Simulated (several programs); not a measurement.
**Many methods on one cell: YP (zincblende)**

YP in the zincblende structure, relaxed with r2SCAN in the unnamed code, was computed with several methods. It is cubic, F-43m (No. 216); a = 6.290 Å in the conventional setting, 31.10 Å³ an atom. Y is surrounded by 4 P at 2.72 Å; P is surrounded by 4 Y at 2.72 Å. Computed, not measured; no magnetism was allowed, and whether the structure is a known phase isn't checked.

```xyz
2
Lattice="0.0000 3.1449 3.1449 3.1449 0.0000 3.1449 3.1449 3.1449 0.0000" Properties=species:S:1:pos:R:3 pbc="T T T"
Y     0.0000    0.0000    0.0000
P     1.5724    1.5724    1.5724
```

Gaps and times are for a single point on this cell; volume and bulk modulus come from each method's own relaxation or energy curve at fixed shape. Times are rough, from shared hosts (Arm Neoverse V2; NVIDIA H100 80GB HBM3), and each method has its own mesh and cell size. A dagger marks a closed or tiny gap in a crystal that DFT finds insulating: a failure of the method or a wrong SCF state. PM6 (MOPAC), PM7 (MOPAC), GFN1-xTB (tblite), GFN2-xTB (tblite) treat a cluster of cells at its zone centre, which samples few k points: where these miss a band edge, the gap comes out too large for that reason alone. Gaps from k meshes are read at a limited set of points (mesh, symmetry points, PBE's band edges), so each method's own least gap may be somewhat smaller. xTB and the PM methods were fitted mostly to molecules, and can miss a solid's gap by electronvolts. Minimal bases can be far off for gaps. Times of the plane-wave ladder aren't listed, since it ran on unlike processors and cards. GLLB-SC's gap includes the derivative discontinuity. G0W0 is at finite bands, cutoff and mesh. d marks a direct gap, i an indirect one (no mark: not told apart), a dash a value that wasn't computed or didn't pass its checks.

```json
{"method": "light PBE (260 eV and a coarse mesh)", "kind": "light plane-wave", "gap (eV)": "1.65 d", "own volume (Å³/atom)": "–", "bulk modulus (GPa)": "–", "atoms computed": "2", "processor time": "0.63 s"}
{"method": "PBE", "kind": "semilocal", "gap (eV)": "1.64 d", "own volume (Å³/atom)": "31.10", "bulk modulus (GPa)": "56", "atoms computed": "2", "processor time": "–"}
{"method": "GFN1-xTB (tblite)", "kind": "tight binding", "gap (eV)": "0.00†", "own volume (Å³/atom)": "–", "bulk modulus (GPa)": "–", "atoms computed": "cluster", "processor time": "–"}
{"method": "G0W0@r2SCAN (180 eV screening cutoff)", "kind": "many-body", "gap (eV)": "2.58", "own volume (Å³/atom)": "–", "bulk modulus (GPa)": "–", "atoms computed": "2", "processor time": "–"}
{"method": "r2SCAN", "kind": "semilocal", "gap (eV)": "1.94 d", "own volume (Å³/atom)": "31.10", "bulk modulus (GPa)": "59", "atoms computed": "2", "processor time": "–"}
{"method": "GLLB-SC (GPAW)", "kind": "model potential", "gap (eV)": "3.35", "own volume (Å³/atom)": "–", "bulk modulus (GPa)": "–", "atoms computed": "2", "processor time": "–"}
{"method": "GFN2-xTB (tblite)", "kind": "tight binding", "gap (eV)": "0.14†", "own volume (Å³/atom)": "–", "bulk modulus (GPa)": "–", "atoms computed": "cluster", "processor time": "–"}
{"method": "PBE/SZV (CP2K)", "kind": "small basis", "gap (eV)": "1.82 i", "own volume (Å³/atom)": "29.77", "bulk modulus (GPa)": "69", "atoms computed": "2", "processor time": "–"}
{"method": "PBE/single zeta (GPAW)", "kind": "small basis", "gap (eV)": "1.86 i", "own volume (Å³/atom)": "–", "bulk modulus (GPa)": "–", "atoms computed": "2", "processor time": "–"}
{"method": "PM7 (MOPAC)", "kind": "semi-empirical", "gap (eV)": "9.86", "own volume (Å³/atom)": "–", "bulk modulus (GPa)": "–", "atoms computed": "cluster", "processor time": "–"}
{"method": "G0W0@PBE (260 eV screening cutoff)", "kind": "many-body", "gap (eV)": "2.43", "own volume (Å³/atom)": "–", "bulk modulus (GPa)": "–", "atoms computed": "2", "processor time": "–"}
{"method": "PBE/DZVP (CP2K)", "kind": "small basis", "gap (eV)": "1.66 d", "own volume (Å³/atom)": "31.01", "bulk modulus (GPa)": "57", "atoms computed": "2", "processor time": "–"}
{"method": "PM6 (MOPAC)", "kind": "semi-empirical", "gap (eV)": "5.48", "own volume (Å³/atom)": "–", "bulk modulus (GPa)": "–", "atoms computed": "cluster", "processor time": "–"}
```

Against r2SCAN (1.94 eV) and with closed or daggered gaps left aside, the nearest gap at the points sampled is that of PBE/single zeta (GPAW) (-0.08 eV) and the farthest that of PM7 (MOPAC) (+7.92 eV). r2SCAN is only a yardstick of convenience: semilocal gaps usually lie below measured ones, which GLLB-SC and hybrids aim to mend.

Volumes against r2SCAN's: PBE 0.0 %, PBE/SZV (CP2K) -4.3 %, PBE/DZVP (CP2K) -0.3 %.
